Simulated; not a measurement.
**What a change of settings does to a run on GaSb**

The cell is built from the wurtzite type as a first guess.

First run: DFT, PBE, PAW with the program's default frozen-core files, scalar-relativistic.

Command: `dft run input.yaml --threads 1 --pin off --max-ram 3072MiB --backend cpu --events-out ev --progress --plain --runs-dir out` The run took 85 s on 1 thread of Arm Neoverse V1, on a shared host, peak memory 0.42 GiB.

```yaml
crystal:
  lattice:
    - [4.4492014536, 0.0, 0.0]
    - [-2.2246007268, 3.8531214854, 0.0]
    - [0.0, 0.0, 7.2521983694]
  atoms:
    - { symbol: Ga, position: [0.3333333333, 0.6666666667, 0.0] }
    - { symbol: Ga, position: [0.6666666667, 0.3333333333, 0.5] }
    - { symbol: Sb, position: [0.3333333333, 0.6666666667, 0.376] }
    - { symbol: Sb, position: [0.6666666667, 0.3333333333, 0.876] }
kpoints:
  mp_grid: { grid: [10, 10, 5] }
scf:
  occupations: { method: fermi_dirac, width: 0.05 }
hamiltonian:
  xc: pbe
  pseudopotentials: { kind: paw }
output:
  forces: true
  stress: true
relax:
  f_tol: 0.005
  max_steps: 80
  cell: {}
```

Result: converged; relaxed volume 29.974 Å³/atom; 33 SCF iterations in all.

Spin–orbit coupling is left out, though it moves levels of the heavy atoms by tenths of an eV or more.

The input is then changed:

```diff
@@ -14,5 +14,5 @@
   occupations: { method: fermi_dirac, width: 0.05 }
 hamiltonian:
-  xc: pbe
+  xc: revpbe
   pseudopotentials: { kind: paw }
 output:
```

Q: What does the second run give?

A: It converged; relaxed volume 30.717 Å³/atom; 27 SCF iterations in all.
